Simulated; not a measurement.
# linear Ag chain: how converged is the conductance?

Aim: which of lead length, box width, cutoff and smearing moves the conductance, and what does each cost?

Main program and level: unnamed code; DFT PBE, plane waves, PAW; relaxation of a chain's period, in the first sound run; inputs show where later runs differ.

## (1) The structure

The cell holds 1 atom: 1 Ag. Its edges and angles: a = 7.500 Å, b = 7.500 Å, c = 2.697 Å, α = 90.0°, β = 90.0°, γ = 90.0°. Vacuum lies along a and b. The structure's axis is c.

Structure file:

```cif
data_structure
_symmetry_space_group_name_H-M 'P 1'
_symmetry_Int_Tables_number 1
_cell_length_a 7.5000
_cell_length_b 7.5000
_cell_length_c 2.6970
_cell_angle_alpha 90.000
_cell_angle_beta 90.000
_cell_angle_gamma 90.000
_cell_volume 151.71
loop_
_atom_site_label
_atom_site_type_symbol
_atom_site_fract_x
_atom_site_fract_y
_atom_site_fract_z
_atom_site_occupancy
Ag1 Ag 0.50000 0.50000 0.00000 1
```

## (2) Relaxation of atoms and period

Band widths follow the bond lengths, so the chain is relaxed first. The atoms and the third cell vector are free; the box across stays fixed as vacuum. Moments are seeded so that a magnetic state can form if it lies lower. A Fermi-Dirac smearing is set since the result may be a metal. The pressure printed is a third of the stress's trace over the whole box, vacuum included; only the stress along the axis is relaxed.

File input.yaml:

```yaml
crystal:
  lattice:
    - [7.5, 0.0, 0.0]
    - [0.0, 7.5, 0.0]
    - [0.0, 0.0, 2.697]
  atoms:
    - { symbol: Ag, position: [0.5, 0.5, 0.0], spin: 0.5 }
magnetization:
  spin_polarized: true
kpoints:
  mp_grid: { grid: [1, 1, 30] }
scf:
  occupations: { method: fermi_dirac, width: 0.05 }
hamiltonian:
  xc: pbe
relax:
  cell: { fix: [a, b, alpha, beta, gamma] }
  max_steps: 60
```

Launch:

```console
$ dft run input.yaml --threads 4 --pin off --max-ram 8192MiB --backend cpu --events-out ev --progress --plain --runs-dir out
```

Numbers of over 12 decimals in the logs are rounded to 6 here.

The program printed:

```text
Engine: dft, aarch64-unknown-linux-gnu
Pseudopotentials: kind: paw
Pseudopotential: Ag, paw, valence charge 19, recommended cutoff 420 eV (normal), Ag.paw
Functional definition: PBE
  parameter kappa = 0.804
  parameter beta = 0.066725
  exchange = pbe_x(kappa = kappa, mu = beta*pi^2/3)
  correlation = pbe_c(beta = beta)
Crystal: 1 atoms, lattice volume = 151.706 Å³
Basis set: ecut = 420 eV, 3017 PW (Γ), exchange–correlation on 108×108×40 points (8 copies of the dense FFT grid, shifted against one another)
Bands: 14, of which v1, the nominal top of the filled ones, is band 10 counted from 1 (9 counted from 0)
Symmetry: 16 space group operations
Space group: P4/mmm (ITA 123), of the structure as read, at distance tolerance 5.3e-5 Å
Magnetic group: BNS 123.339 (UNI 999), of the structure as read, at distance tolerance 5.3e-5 Å
k-points: 16 of 30
Non-local potential: Ag, projectors of the file, l = 0: 3, l = 1: 2, l = 2: 2, l = 3: 1
PAW form: soft (Blöchl's): semilocal exchange-correlation on the pseudo side does not see the compensation charge
PAW one-centre angular grid: Ag, 590 points (default); XC on 64 Gauss nodes
Initial density: superposition of atomic densities (neutral atoms: chi_scale 0, normalization atom)
Starting moments: Σ|m| = 0.5 μB on 1 of 1 site
Initial wavefunctions: pseudopotential atomic-orbital guess
Functional: x = pbe(κ = 0.804, μ = 0.219515), c = pbe(β = 0.066725)
iter 1 solved again at ethr=3.23e-4 eV; its pass at ethr=3.10e-3 eV (dr2=6.13e-2 eV) is discarded
SCF iter   1: F=—  HF=-7589.186951 eV  |F-HF|=—  |Δ(HF+E_count)|=         —  Δρ=1.42e-2 (↑1.42e-2 ↓8.91e-3)  dr2=6.35e-2  dr2_m=1.79e-1  M=0.013 μB ∫|m|=0.036 μB  β_m=0.30  ethr=3.23e-4  ⟨swp⟩=1.0  Hψ=2863  notcnv=0
preconditioner: auto → Resta (q_TF=auto, 1.930 Å⁻¹)  ε∞=2.6  [insulator: Δε(μ)=0.210 eV  Ē_g=7.910 eV  σ=0.050 eV  W_gap=0.78  n_scr=20 (ndim 8)  ℏωp=10.0 eV  f_vac=0.721  D(μ)=0.29/eV (n_scr^D=0)  ε∞_Penn≈2.6  vacuum switching on, ρ_ref=4.5e-3 e/Å³]
spin=Collinear: Resta preconditioning applied to the charge; magnetization (m = ρ↑ − ρ↓) channel mixes plain (no charge-response kernel on spin).
SCF iter   2: F=—  HF=-7589.194724 eV  |F-HF|=—  |Δ(HF+E_count)|=   7.77e-3  Δρ=9.03e-3 (↑9.03e-3 ↓7.55e-3)  dr2=1.16e-2  dr2_m=9.29e-2  M=0.008 μB ∫|m|=0.027 μB  β_m=0.30  ethr=3.23e-4  ⟨swp⟩=2.4  Hψ=716  notcnv=0
SCF iter   3: F=—  HF=-7589.204278 eV  |F-HF|=—  |Δ(HF+E_count)|=   9.55e-3  Δρ=6.05e-3 (↑5.83e-3 ↓6.05e-3)  dr2=2.26e-3  dr2_m=4.81e-2  M=0.005 μB ∫|m|=0.020 μB  β_m=0.30  ethr=6.08e-5  ⟨swp⟩=2.0  Hψ=740  notcnv=0
SCF iter   4: F=—  HF=-7589.209902 eV  |F-HF|=—  |Δ(HF+E_count)|=   5.62e-3  Δρ=4.24e-3 (↑4.24e-3 ↓4.22e-3)  dr2=7.52e-5  dr2_m=2.49e-2  M=0.003 μB ∫|m|=0.016 μB  β_m=0.30  ethr=1.19e-5  ⟨swp⟩=2.4  Hψ=765  notcnv=0
SCF iter   5: F=—  HF=-7589.212539 eV  |F-HF|=—  |Δ(HF+E_count)|=   2.64e-3  Δρ=3.06e-3 (↑3.06e-3 ↓3.04e-3)  dr2=3.75e-5  dr2_m=1.29e-2  M=0.002 μB ∫|m|=0.012 μB  β_m=0.30  ethr=3.96e-7  ⟨swp⟩=2.0  Hψ=621  notcnv=0
SCF iter   6: F=—  HF=-7589.213885 eV  |F-HF|=—  |Δ(HF+E_count)|=   1.35e-3  Δρ=2.20e-3 (↑2.20e-3 ↓2.19e-3)  dr2=9.24e-7  dr2_m=6.69e-3  M=0.001 μB ∫|m|=0.009 μB  β_m=0.30  ethr=1.97e-7  ⟨swp⟩=2.0  Hψ=697  notcnv=0
SCF iter   7: F=—  HF=-7589.214578 eV  |F-HF|=—  |Δ(HF+E_count)|=   6.93e-4  Δρ=1.58e-3 (↑1.58e-3 ↓1.58e-3)  dr2=3.84e-7  dr2_m=3.48e-3  M=0.001 μB ∫|m|=0.007 μB  β_m=0.30  ethr=4.86e-9  ⟨swp⟩=3.3  Hψ=952  notcnv=0
Mixer restart at iter 7: flushing history
spin-set hold released at iteration 7 (site moments contracting): the magnetisation degrees of freedom join the quasi-Newton model from the next iteration; the mixer history was flushed
SCF iter   8: F=—  HF=-7589.214934 eV  |F-HF|=—  |Δ(HF+E_count)|=   3.56e-4  Δρ=1.14e-3 (↑1.14e-3 ↓1.14e-3)  dr2=2.18e-7  dr2_m=1.81e-3  M=0.001 μB ∫|m|=0.005 μB  β_m=0.65  ethr=2.02e-9  ⟨swp⟩=3.0  Hψ=910  notcnv=0
SCF iter   9: F=—  HF=-7589.215314 eV  |F-HF|=—  |Δ(HF+E_count)|=   3.80e-4  Δρ=1.54e-5 (↑1.40e-5 ↓1.54e-5)  dr2=1.04e-8  dr2_m=2.99e-7  M=-0.000 μB ∫|m|=0.000 μB  β_m=0.82  ethr=1.15e-9  ⟨swp⟩=3.4  Hψ=1026  notcnv=0
SCF iter  10: F=—  HF=-7589.215298 eV  |F-HF|=—  |Δ(HF+E_count)|=   1.65e-5  Δρ=5.91e-6 (↑5.91e-6 ↓4.25e-6)  dr2=6.08e-9  dr2_m=3.50e-8  M=-0.000 μB ∫|m|=0.000 μB  β_m=0.91  ethr=5.45e-11  ⟨swp⟩=4.1  Hψ=1334  notcnv=0
SCF iter  11: F=—  HF=-7589.215298 eV  |F-HF|=—  |Δ(HF+E_count)|=   7.95e-8  Δρ=2.42e-6 (↑1.78e-6 ↓2.42e-6)  dr2=2.15e-8  dr2_m=2.33e-10  M=-0.000 μB ∫|m|=0.000 μB  β_m=0.69  ethr=3.20e-11  ⟨swp⟩=3.5  Hψ=1257  notcnv=0
SCF iter  12: F=—  HF=-7589.215298 eV  |F-HF|=—  |Δ(HF+E_count)|=   6.35e-9  Δρ=2.18e-7 (↑2.18e-7 ↓1.83e-7)  dr2=3.18e-11  dr2_m=4.90e-11  M=-0.000 μB ∫|m|=0.000 μB  β_m=0.84  ethr=3.20e-11  ⟨swp⟩=3.1  Hψ=1187  notcnv=0
SCF iter  13: F=-7589.215298 eV  HF=-7589.215298 eV  |F-HF|=7.28e-12  |Δ(HF+E_count)|=  1.02e-10  Δρ=2.44e-8 (↑2.13e-8 ↓2.44e-8)  dr2=1.06e-12  dr2_m=3.31e-13  M=-0.000 μB ∫|m|=0.000 μB  ethr=1.00e-12  ⟨swp⟩=2.0  Hψ=881  notcnv=0
WARN: the starting moments were not kept: the SCF closed with an absolute magnetisation of 5.4e-7 μB, where they sum to 0.5 μB in size (1 site). That is at most 0.1 of that sum. Measured as dr2_m measures the in/out step, that magnetisation stands 6.5e-14 eV from none, at or under the dr2_threshold of 1.0e-7 eV: it is no larger than a step whose dr2_m would equal this threshold. The system may hold no moment; this SC [...]
SCF 1 converged in 13 iterations: F = -7589.215298 eV  dr2 = 1.06e-12
  greatest PAW one-centre occupation: 1.000 electrons in one spin orbital (limit 2), on the Ag atom at site 0 (counted from 0), in its partial waves of l = 0
relax step   1: F+E_penalty+E_count = -7589.21529763 eV  Δ(F+E_penalty+E_count) = +0.000e0 eV  max|allowed force component| = 0.000e0 eV/Å  Δτ_max = 0.0000 Å  P = -0.245 GPa  Ω = 151.706 Å³  fix = [a, b, alpha, beta, gamma]  reactions: a -0.140, b -0.140 GPa  (13 SCF iters, dr2 threshold 1.00e-7 eV, accepted)
Crystal: 1 atoms, lattice volume = 150.507 Å³
Basis set: ecut = 420 eV, 3009 PW (Γ), exchange–correlation on 108×108×40 points (8 copies of the dense FFT grid, shifted against one another)
Initial density: handed on by an earlier stage of this run
Starting moments: Σ|m| = 0.5 μB on 1 of 1 site; this step starts from the density that it was given
Initial wavefunctions: those handed on with the density
iter 1 solved again at ethr=1.43e-7 eV; its pass at ethr=3.10e-3 eV (dr2=2.73e-5 eV) is discarded
[...]
preconditioner: auto → Resta (q_TF=auto, 1.935 Å⁻¹)  ε∞=2.5  [insulator: Δε(μ)=0.333 eV  Ē_g=8.200 eV  σ=0.050 eV  W_gap=0.93  n_scr=20 (ndim 8)  ℏωp=10.1 eV  f_vac=0.729  D(μ)=0.18/eV (n_scr^D=0)  ε∞_Penn≈2.5  vacuum switching on, ρ_ref=4.9e-3 e/Å³]
spin=Collinear: Resta preconditioning applied to the charge; magnetization (m = ρ↑ − ρ↓) channel mixes plain (no charge-response kernel on spin).
SCF iter   2: F=—  HF=-7589.218878 eV  |F-HF|=—  |Δ(HF+E_count)|=   4.98e-6  Δρ=9.22e-5 (↑9.22e-5 ↓4.90e-5)  dr2=6.77e-6  dr2_m=5.31e-6  M=0.000 μB ∫|m|=0.000 μB  β_m=0.42  ethr=1.85e-7  ⟨swp⟩=2.3  Hψ=633  notcnv=0
SCF iter   3: F=—  HF=-7589.218880 eV  |F-HF|=—  |Δ(HF+E_count)|=   2.31e-6  Δρ=3.62e-5 (↑3.62e-5 ↓2.51e-5)  dr2=9.84e-7  dr2_m=9.63e-7  M=0.000 μB ∫|m|=0.000 μB  β_m=0.61  ethr=3.56e-8  ⟨swp⟩=2.3  Hψ=614  notcnv=0
iter 4 did not close the SCF: its close was put off for a magnetic moment that had not settled (scf_convergence_deferred on its scf_iter line)
SCF iter   4: F=-7589.218881 eV  HF=-7589.218881 eV  |F-HF|=5.33e-9  |Δ(HF+E_count)|=   8.19e-7  Δρ=2.50e-6 (↑2.50e-6 ↓2.11e-6)  dr2=3.38e-8  dr2_m=4.10e-9  M=0.000 μB ∫|m|=0.000 μB  β_m=0.81  ethr=5.26e-10  ⟨swp⟩=2.6  Hψ=1648  notcnv=0
iter 5 did not close the SCF: its close was put off for a magnetic moment that had not settled (scf_convergence_deferred on its scf_iter line)
SCF iter   5: F=-7589.218881 eV  HF=-7589.218881 eV  |F-HF|=1.82e-12  |Δ(HF+E_count)|=  3.71e-10  Δρ=4.23e-7 (↑3.34e-7 ↓4.23e-7)  dr2=7.32e-10  dr2_m=6.35e-11  M=0.000 μB ∫|m|=0.000 μB  β_m=0.90  ethr=1.78e-10  ⟨swp⟩=2.0  Hψ=1366  notcnv=0
SCF iter   6: F=-7589.218881 eV  HF=-7589.218881 eV  |F-HF|=1.73e-11  |Δ(HF+E_count)|=  1.66e-10  Δρ=7.21e-8 (↑7.21e-8 ↓5.29e-8)  dr2=1.70e-11  dr2_m=1.22e-12  M=0.000 μB ∫|m|=0.000 μB  ethr=3.86e-12  ⟨swp⟩=1.0  Hψ=1199  notcnv=0
the starting moments were not kept: the SCF closed with an absolute magnetisation of 3.3e-7 μB, where they sum to 0.5 μB in size (1 site). That is at most 0.1 of that sum. Measured as dr2_m measures the in/out step, that magnetisation stands 3.0e-14 eV from none, at or under the dr2_threshold of 1.0e-7 eV: it is no larger than a step whose dr2_m would equal this threshold.
SCF 3 converged in 6 iterations: F = -7589.218881 eV  dr2 = 1.70e-11
relax step   3: F+E_penalty+E_count = -7589.21888123 eV  Δ(F+E_penalty+E_count) = -9.219e-4 eV  max|allowed force component| = 0.000e0 eV/Å  Δτ_max = 0.0000 Å  P = -0.085 GPa  Ω = 149.237 Å³  energy of the carried Pulay correction = +1.530e-4 eV  fix = [a, b, alpha, beta, gamma]  reactions: a -0.141, b -0.141 GPa  (6 SCF iters, dr2 threshold 1.00e-7 eV, accepted)
Basis set: ecut = 420 eV, 3009 PW (Γ), exchange–correlation on 108×108×36 points (8 copies of the dense FFT grid, shifted against one another)
Initial wavefunctions: pseudopotential atomic-orbital guess (no wavefunctions were taken with the density)
iter 1 solved again at ethr=1.99e-7 eV; its pass at ethr=3.10e-3 eV (dr2=3.79e-5 eV) is discarded
SCF iter   1: F=—  HF=-7589.218719 eV  |F-HF|=—  |Δ(HF+E_count)|=         —  Δρ=1.15e-5 (↑1.14e-5 ↓1.15e-5)  dr2=1.30e-7  dr2_m=1.27e-12  M=-0.000 μB ∫|m|=0.000 μB  β_m=0.30  ethr=1.99e-7  ⟨swp⟩=3.0  Hψ=3502  notcnv=0
preconditioner: auto → Resta (q_TF=auto, 1.935 Å⁻¹)  ε∞=2.5  [insulator: Δε(μ)=0.335 eV  Ē_g=8.205 eV  σ=0.050 eV  W_gap=0.93  n_scr=20 (ndim 8)  ℏωp=10.1 eV  f_vac=0.728  D(μ)=0.18/eV (n_scr^D=0)  ε∞_Penn≈2.5  vacuum switching on, ρ_ref=4.9e-3 e/Å³]
spin=Collinear: Resta preconditioning applied to the charge; magnetization (m = ρ↑ − ρ↓) channel mixes plain (no charge-response kernel on spin).
SCF iter   2: F=—  HF=-7589.218717 eV  |F-HF|=—  |Δ(HF+E_count)|=   2.03e-6  Δρ=7.63e-6 (↑7.61e-6 ↓7.63e-6)  dr2=5.27e-8  dr2_m=6.61e-13  M=-0.000 μB ∫|m|=0.000 μB  β_m=0.50  ethr=6.87e-10  ⟨swp⟩=2.7  Hψ=732  notcnv=0
SCF iter   3: F=—  HF=-7589.218717 eV  |F-HF|=—  |Δ(HF+E_count)|=   7.10e-8  Δρ=2.12e-6 (↑2.12e-6 ↓2.12e-6)  dr2=3.68e-9  dr2_m=7.73e-14  M=0.000 μB ∫|m|=0.000 μB  β_m=0.54  ethr=2.77e-10  ⟨swp⟩=2.4  Hψ=700  notcnv=0
SCF iter   4: F=—  HF=-7589.218717 eV  |F-HF|=—  |Δ(HF+E_count)|=   8.23e-9  Δρ=2.60e-7 (↑2.60e-7 ↓2.60e-7)  dr2=9.29e-11  dr2_m=7.35e-15  M=0.000 μB ∫|m|=0.000 μB  β_m=0.77  ethr=1.94e-11  ⟨swp⟩=2.0  Hψ=743  notcnv=0
SCF iter   5: F=-7589.218717 eV  HF=-7589.218717 eV  |F-HF|=1.82e-12  |Δ(HF+E_count)|=  6.42e-10  Δρ=2.21e-8 (↑2.17e-8 ↓2.21e-8)  dr2=1.73e-12  dr2_m=5.34e-16  M=-0.000 μB ∫|m|=0.000 μB  ethr=1.00e-12  ⟨swp⟩=5.4  Hψ=1681  notcnv=0
the starting moments were not kept: the SCF closed with an absolute magnetisation of 3.8e-9 μB, where they sum to 0.5 μB in size (1 site). That is at most 0.1 of that sum. Measured as dr2_m measures the in/out step, that magnetisation stands 4.3e-18 eV from none, at or under the dr2_threshold of 1.0e-11 eV: it is no larger than a step whose dr2_m would equal this threshold.
SCF 4 converged in 5 iterations: F = -7589.218717 eV  dr2 = 1.73e-12
relax step   4: F+E_penalty+E_count = -7589.21871660 eV  Δ(F+E_penalty+E_count) = +1.646e-4 eV  max|allowed force component| = 0.000e0 eV/Å  Δτ_max = 0.0000 Å  P = -0.085 GPa  Ω = 149.237 Å³  fix = [a, b, alpha, beta, gamma]  reactions: a -0.141, b -0.141 GPa  stress off target by 2.69e-2 GPa on what of the cell is left free  SCF on the basis re-selected at this cell (its energy is not comparable with the rows above)  (5 SCF iters)
basis re-selected at this cell: Δ(F+E_penalty+E_count) = +1.646e-4 eV, ΔP = +0.001 GPa vs the last step (what re-selecting the basis moved, of the pressure what is left beyond the Pulay correction that the steps carried, after the strain that the cell walked since its last selection, with what the two solves' SCF thresholds leave and, on support functions, any second-order correction that the steps lacked; it is no measure of the basis error at this ecutwfc). The dense FFT grid was sized anew with the basis: this SCF ran on 54×54×18 points, the steps before it on 54×54×20, so part of this shift can come from that change (see relax.cell in the input reference). [rest of the remark cut]
SCF converged after 5 iterations
Magnetization: -0.0000 μB (9.5000 up, 9.5000 down)
Absolute magnetization: 0.0000 μB (∫|ρ↑−ρ↓|, with the PAW one-centre terms)
Spin contamination: 0.0000 ħ² per cell (⟨S²⟩ above its minimum at these occupations)
Per-site moments (μB) at R_I (Å): [(-1.0078842975998215e-10, 1.094405)]
Free energy (F): -7589.218717 eV
Harris-Foulkes:  -7589.218717 eV  (|F-HF|=1.82e-12)
Internal energy: -7589.216731 eV  (E = F + TS)
E sigma→0 (E₀):  -7589.217724 eV
Entropy (-TS):   -0.001985 eV (-1.985 meV/atom)
Fermi energy:    -2.609558 eV
--- Per-component energies (eV) ---
  E_band       = -582.609351
  E_kinetic    = 528.410347
  E_local      = -6161.629926  (includes V_loc(G=0)·N_el)
  E_nonlocal   = 81.859226
  E_hartree    = 2808.261534
  E_xc         = -182.766158
  E_vxc        = -231.804094  (∫ρ·V_xc dr)
  E_paw        = -3904.525845  (= ΣΔE_a)
  E_vpaw       = -415.968395  (= ΣTr[D̂ρ^β])
  E_aug_tail   = 0.000317  (compensation charges beyond the density's cutoff)
  E_ewald      = -758.826225
  E_smearing   = -0.001985  (= −TS)
  E_closure    = 0.000000  (closes the sum)
  Σ components = -7589.218717   (vs F -7589.218717, Δ=0.00e0)
--- Forces (eV/Å), atoms counted from 1 ---
  atom   1  Ag    -0.00000000    -0.00000000     0.00000000
  max |Σ_I F_I| component: 1.26e-28 eV/Å
--- Stress (GPa, compression-positive) ---
       -0.140509       0.000000      -0.000000
        0.000000      -0.140509       0.000000
       -0.000000       0.000000       0.026945
  P = ⅓ Tr σ = -0.0847 GPa (-0.847 kbar)
--- Relaxed structure (3 steps of the walk, 3 accepted, 1 SCFs on fresh bases) ---
  F+E_penalty+E_count = -7589.21871660 eV   max|allowed force component| = 0.000e0 eV/Å   (the final SCF, on the basis selected at the relaxed cell)
  cell:  # Å, volume = 149.2370 Å³
    - [7.5, 0, 0]
    - [0, 7.5, 0]
    - [0, 0, 2.653102]
  atoms:
    - { symbol: Ag, position: [0.5, 0.5, 0.0] }
```

Elapsed: 4.6 s, on 4 threads of Arm Neoverse V1, shared host; peak memory 0.4 GiB; 17 s of CPU time.

The steps of the relaxation:

```
step  energy less that of the first step (eV)  largest force component (eV/Å)  pressure (GPa)  volume (Å³)
   1                                   0.0000                          0.0000           -0.24       151.71
   2                                  -0.0027                          0.0000           -0.17       150.51
   3                                  -0.0036                          0.0000           -0.09       149.24
  4*                                  -0.0034                          0.0000           -0.08       149.24
```

Relaxation steps marked * repeat the geometry before them on a plane-wave basis chosen anew for their cell, so energy and pressure can jump there.

```
cell as run  before  after  change
      c (Å)   2.697  2.653  -1.6 %
```

The relaxed structure:

```xyz
1
Lattice="7.5000 0.0000 0.0000 0.0000 7.5000 0.0000 0.0000 0.0000 2.6531" Properties=species:S:1:pos:R:3
Ag    3.7500    3.7500    0.0000
```

Numbers from this step:

* energy at zero smearing: -7589.2177 eV
* cell length along the wire: 2.653 Å

The cell's length comes to 2.653 Å with no moment.

(Part 1 of 4 ends here.)

[Logs are printed without paths, hosts, clocks, repeated set-up lines and the standing remarks that a program may print on its own settings, such as how far it seeks lower states.]

[Hosts, paths, dates, database ids (printed as entryN), source tags and the programs' standing remarks are cut or masked in the printed files.]
